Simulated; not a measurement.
**Relaxation: GdSi₂Os₂**

Run with:

```bash
dft run input.yaml --threads 1 --pin off --max-ram 2560MiB --backend cpu --events-out ev --progress --plain --runs-dir out
```

Input:

```yaml
crystal:
  lattice:
    - [0.0, 4.15730336, 0.0]
    - [4.15730336, 0.0, 0.0]
    - [2.07865168, 2.07865168, -4.83039105]
  atoms:
    - { symbol: Os, position: [0.75, 0.25, 0.5] }
    - { symbol: Os, position: [0.25, 0.75, 0.5] }
    - { symbol: Gd, position: [0.0, 0.0, 0.0], spin: 7.0 }
    - { symbol: Si, position: [0.375, 0.375, 0.25] }
    - { symbol: Si, position: [0.625, 0.625, 0.75] }
kpoints:
  mp_grid: { grid: [5, 5, 5], shift: [0, 0, 0] }
magnetization:
  spin_polarized: true
scf:
  occupations: { method: fermi_dirac, width: 0.0731 }
  max_iter: 80
hamiltonian:
  pseudopotentials: { kind: paw }
  xc: pbe
basis:
  ecutwfc: 420
output:
  forces: true
  stress: true
  eigenvalues: true
relax:
  max_steps: 30
  cell: {}
  f_tol: 1.0e-09
```

Origin of the cell: a known structure type with other elements, at an estimated volume, so it need not be a known compound.

Output (shortened):

```
The last accepted step is kept in <dir> (removed where the run ends without a failure and the disk answers)
Pseudopotentials: kind: paw
Pseudopotential: Os, paw, valence charge 16, recommended cutoff 420 eV (normal), Os.paw
Pseudopotential: Gd, paw, valence charge 18, recommended cutoff 420 eV (normal), Gd.paw
Pseudopotential: Si, paw, valence charge 4, recommended cutoff 420 eV (normal), Si.paw
Functional definition: PBE
  exchange = pbe_x(kappa = kappa, mu = beta*pi^2/3)
  correlation = pbe_c(beta = beta)
Crystal: 5 atoms, lattice volume = 83.484 Å³
Basis set: ecut = 420 eV, 1637 PW (Γ), exchange–correlation on 60×60×80 points (8 copies of the dense FFT grid, shifted against one another)
Bands: 39, of which v1, the nominal top of the filled ones, is band 29 counted from 1 (28 counted from 0)
Symmetry: 16 space group operations
[… 10 lines left out …]
Initial density: superposition of atomic densities (chi_scale 0.1, normalization cell, long waves kept (reshape's long-wave potential 0.00 eV rms))
Starting moments: Σ|m| = 7 μB on 1 of 5 sites
Functional: x = pbe(κ = 0.804, μ = 0.219515), c = pbe(β = 0.066725)
SCF iter   1: F=—  HF=-33377.254730 eV  Δρ=3.62e-2  dr2=5.39e0  dr2_m=8.53e-2  M=6.844 μB ∫|m|=6.940 μB
SCF iter   2: F=—  HF=-33376.392739 eV  Δρ=2.21e-2  dr2=9.90e-1  dr2_m=6.68e-2  M=6.968 μB ∫|m|=6.992 μB  defer=27
SCF iter   3: F=—  HF=-33376.307123 eV  Δρ=1.23e-2  dr2=1.79e-1  dr2_m=3.81e-2  M=7.043 μB ∫|m|=7.058 μB  defer=29
SCF iter   4: F=—  HF=-33376.416782 eV  Δρ=7.88e-3  dr2=1.24e-1  dr2_m=4.21e-3  M=7.088 μB ∫|m|=7.114 μB  defer=31
[… 2 lines left out …]
SCF iter   7: F=—  HF=-33376.439085 eV  Δρ=1.34e-4  dr2=5.56e-5  dr2_m=8.39e-7  M=7.096 μB ∫|m|=7.149 μB  defer=31
SCF iter   8: F=—  HF=-33376.439119 eV  Δρ=4.02e-5  dr2=5.26e-6  dr2_m=7.83e-8  M=7.094 μB ∫|m|=7.147 μB  defer=31
SCF iter   9: F=—  HF=-33376.439107 eV  Δρ=1.12e-5  dr2=7.24e-7  dr2_m=6.12e-9  M=7.094 μB ∫|m|=7.147 μB  defer=31
SCF iter  10: F=-33376.439107 eV  HF=-33376.439107 eV  Δρ=4.52e-6  dr2=1.96e-8  dr2_m=5.89e-9  M=7.094 μB ∫|m|=7.147 μB
relax step   1: F+E_penalty+E_count = -33376.439107 eV  Δ(F+E_penalty+E_count) = +0.000e0 eV  max|allowed force component| = 6.084e-1 eV/Å  Δτ_max = 0.0000 Å  P = +2.641 GPa  Ω = 83.484 Å³  ( […]
relax step   2: F+E_penalty+E_count = -33376.469925 eV  Δ(F+E_penalty+E_count) = -3.082e-2 eV  max|allowed force component| = 2.999e-1 eV/Å  Δτ_max = 0.0300 Å  P = -1.381 GPa  Ω = 85.686 Å³ […]
relax step   3: F+E_penalty+E_count = -33376.476109 eV  Δ(F+E_penalty+E_count) = -6.184e-3 eV  max|allowed force component| = 1.657e-1 eV/Å  Δτ_max = 0.0037 Å  P = -0.590 GPa  Ω = 85.442 Å³ […]
[… 25 lines left out …]
relax step  29: F+E_penalty+E_count = -33376.477815 eV  Δ(F+E_penalty+E_count) = +1.455e-11 eV  max|allowed force component| = 7.967e-8 eV/Å  Δτ_max = 0.0000 Å  P = +0.000 GPa  Ω = 85.325 Å³ […]
relax step  30: F+E_penalty+E_count = -33376.477815 eV  Δ(F+E_penalty+E_count) = +0.000e0 eV  max|allowed force component| = 5.416e-8 eV/Å  Δτ_max = 0.0000 Å  P = +0.000 GPa  Ω = 85.325 Å³  e […]
Error: variable-cell relaxation did not converge after 30 steps: max|allowed force component| = 5.42e-8 eV/Å (threshold 1.0e-9), largest principal stress residual = 3.21e-7 GPa on the free part of the cell (threshold 5.0e-2). […]
SCF 30 converged in 2 iterations: F = -33376.477815 eV  dr2 = 3.34e-15
Step failed. What follows is not a result of the run: it is the report of the last solve that finished, which converged after 2 SCF iterations.
Magnetization: 7.1173 μB (32.5587 up, 25.4413 down)
Absolute magnetization: 7.1649 μB (∫|ρ↑−ρ↓|, with the PAW one-centre terms)
Spin contamination: 0.0690 ħ² per cell (⟨S²⟩ above its minimum at these occupations)
Per-site moments (μB) at R_I (Å): [(0.003261, 0.990057), (0.003261, 0.990057), (6.990911, 1.324566), (-0.003669, 0.990057), (-0.003669, 0.990057)]
Free energy (F): -33376.477815 eV
Harris-Foulkes:  -33376.477815 eV  (|F-HF|=7.28e-12)
[… 22 lines left out …]
  atom   3  Gd     0.000000    -0.000000     0.000000
  atom   4  Si     0.000000     0.000000     0.000000
  atom   5  Si    -0.000000     0.000000    -0.000000
  max |Σ_I F_I| component: 2.78e-17 eV/Å
--- Stress (GPa, compression-positive) ---
       -0.050273      -0.000000       0.000000
       -0.000000      -0.050273       0.000000
        0.000000       0.000000      -0.050273
  P = ⅓ Tr σ = -0.0503 GPa (-0.503 kbar)
End of that report.
this run last wrote the structure of step 30 to <dir>
```

**Question.** Why did it fail?

**Answer.** It holds a force tolerance that can't be met: `relax.f_tol` typed as 1.0e-09. The calculation stopped without meeting its thresholds.

The run took 110 s on 1 thread of Intel(R) Xeon(R) Platinum 8488C (Sapphire Rapids), on a shared host, peak memory 0.56 GiB, from the program's own first density.
